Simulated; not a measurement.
A Mg vacancy in rocksalt MgO, 63 atoms, charge −2

All numbers come from an electronic-structure code (PAW, plane waves, no spin–orbit coupling) at the single k point (¼, ¼, ¼) without its symmetry partners. The atoms were relaxed with PBEsol in a fixed cell; other functionals are single points on those atoms unless said otherwise. The valence top and gap of the host come from its small cell on a dense mesh, with the band extrema sought between the mesh points, lined up by the mean potential, PBEsol gap 4.62 eV, HSE06 gap 6.46 eV, r²SCAN gap 5.61 eV. The charge correction uses an assumed dielectric constant of 9.8.

Relaxed structure:

```
O Mg
1.0
     8.42881    0.00000    0.00000
     0.00000    8.42881    0.00000
     0.00000    0.00000    8.42881
O Mg
32 31
Direct
  0.24878 0.00013 0.99967
  0.24718 0.00009 0.49965
  0.24722 0.50013 0.99960
  0.23491 0.50015 0.49967
  0.75124 0.00010 0.99960
  0.75279 0.00018 0.49958
  0.75279 0.50010 0.99962
  0.76505 0.50006 0.49958
  0.00002 0.24889 0.99958
  0.00001 0.24731 0.49964
  0.00002 0.75130 0.99961
  0.99991 0.75291 0.49959
  0.50001 0.24733 0.99967
  0.49996 0.23504 0.49961
  0.50000 0.75293 0.99961
  0.50001 0.76520 0.49964
  0.99999 0.00014 0.24840
  0.99999 0.00009 0.75085
  0.00005 0.50009 0.24682
  0.99994 0.50010 0.75240
  0.50001 0.00008 0.24681
  0.49999 0.00014 0.75243
  0.50001 0.50014 0.23453
  0.49999 0.50012 0.76470
  0.24971 0.24981 0.24932
  0.24968 0.24981 0.74997
  0.24971 0.75043 0.24934
  0.24964 0.75042 0.74994
  0.75033 0.24979 0.24929
  0.75030 0.24976 0.74994
  0.75031 0.75040 0.24931
  0.75029 0.75044 0.74989
  0.00004 0.00007 0.99964
  0.99999 0.00011 0.49960
  0.99996 0.50013 0.99961
  0.99997 0.50008 0.49970
  0.50000 0.00015 0.99963
  0.49998 0.00012 0.49961
  0.50004 0.50008 0.99963
  0.25163 0.25181 0.99968
  0.25687 0.25702 0.49968
  0.25163 0.74844 0.99964
  0.25694 0.74323 0.49964
  0.74839 0.25175 0.99960
  0.74315 0.25685 0.49962
  0.74835 0.74842 0.99959
  0.74310 0.74321 0.49957
  0.25163 0.00016 0.25131
  0.25160 0.00009 0.74798
  0.25693 0.50016 0.25654
  0.25686 0.50013 0.74287
  0.74838 0.00013 0.25122
  0.74840 0.00006 0.74796
  0.74308 0.50010 0.25652
  0.74306 0.50006 0.74270
  0.00000 0.25182 0.25128
  0.00001 0.25173 0.74800
  0.00000 0.74838 0.25134
  0.99999 0.74843 0.74791
  0.50001 0.25698 0.25649
  0.49999 0.25690 0.74279
  0.49999 0.74338 0.25640
  0.50001 0.74330 0.74279
```

Chemical potentials μ are those of reference phases of the elements at zero temperature by the same functional (the usual solids, diamond for C, grey Sn, and the molecules H2, N2, O2, F2, Cl2, Br2 and S8).

```tsv
functional	E(defect) − E(host) − Σ nμ + q·E_VBM (eV)	monopole (eV)	alignment (eV)	formation energy at E_F = VBM (eV)	moment (μB)	wall time, shared host
PBEsol	7.98	0.99	0.26	9.23	0 (no spin)	4.2 s on NVIDIA GB300 (relaxation)
HSE06	10.15	0.99	0.27	11.41	0 (no spin)	17 s on NVIDIA GB300
r²SCAN	8.73	0.99	0.27	9.99	0 (no spin)	3.8 s on NVIDIA GB300
```

(1) How does the monopole term follow by hand for this cubic cell?

HSE06 one-electron levels near the gap (the ten most localised at most), from the host's valence top, not corrected for the charge's images:

```tsv
level (eV)	spin	filling	atoms sharing it	element of the atom with most weight
-0.25	both	2.00	12.9	O
-0.25	both	2.00	12.9	O
-0.10	both	2.00	16.7	O
-0.10	both	2.00	16.7	O
```

r²SCAN one-electron levels near the gap (the ten most localised at most), from the host's valence top, not corrected for the charge's images:

| level (eV) | spin | filling | atoms sharing it | element of the atom with most weight |
| --- | --- | --- | --- | --- |
| -0.20 | both | 2.00 | 12.4 | O |
| -0.20 | both | 2.00 | 12.4 | O |
| -0.06 | both | 2.00 | 14.0 | O |
| -0.06 | both | 2.00 | 14.0 | O |

All elements are taken at their own reference at once; growth conditions shift these energies, within the limits that competing phases set.

One k point and a cell of this size can leave errors of several tenths of an eV in such numbers.

## Answers

(1) q²·α·e²/(4πε₀)/(2εL) with the Madelung constant α = 2.837 and e²/4πε₀ = 14.40 eV·Å: 4 × 2.837 × 14.40 / (2 × 9.8 × 8.429) = 0.99 eV.
